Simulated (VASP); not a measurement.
Here is a VASP 6.6.1 calculation.

The input INCAR:

```
SYSTEM = MgO
ALGO     = Normal         ! electronic algorithm
DIPOL    = 0.5 0.5 0.500
EDIFF    = 1E-7           ! SCF threshold, eV
ENCUT    = 520            ! plane-wave cutoff, eV
GGA      = PE             ! functional
IDIPOL   = 3            
ISIF     = 2              ! what is computed and relaxed
ISMEAR   = 0              ! smearing method
IVDW     = 12             ! dispersion correction
LASPH    = .True.         ! aspherical terms in the spheres
LCHARG   = .False.        ! write CHGCAR
LDIPOL   = .True.       
LREAL    = .False.        ! projectors in reciprocal space
LWAVE    = .False.        ! write WAVECAR
NBANDS   = 11             ! bands
NELM     = 80             ! most SCF steps
PREC     = Accurate       ! precision mode
SIGMA    = 0.02           ! smearing width, eV
```

File KPOINTS:

```
k-points
0
Gamma
  9 9 1
  0 0 0
```

Contents of POSCAR:

```
MgO
1.0
    3.2942178346      0.0000000000      0.0000000000
   -1.6471089173      2.8528763303      0.0000000000
    0.0000000000      0.0000000000     28.0000000000
Mg O
1 1
Direct
    0.3333333333      0.6666666667      0.5000000000
    0.6666666667      0.3333333333      0.5000000000
```

Potentials or basis: VASP PAW PBE potentials, release 64 (Mg, O).

Launch:

```bash
$ cat potpaw_PBE.64/Mg/POTCAR potpaw_PBE.64/O/POTCAR > POTCAR
$ mpirun -np 1 vasp_std > vasp.out
```

**Question.** Estimate the dispersion energy per atom.

**Answer.** -0.080 eV.

**Question.** Predict the band gap on the k mesh.

**Answer.** 3.39 eV, indirect (least direct gap 3.71 eV).

A hybrid or GW would open this gap; PBE tends to underestimate it.

The PBE+D3(BJ) single point behind this (2 atoms in its input) took 78 s (wall time) on one MPI rank of Intel Xeon Platinum 8259CL (Skylake/Cascade Lake). The host was shared with other jobs.
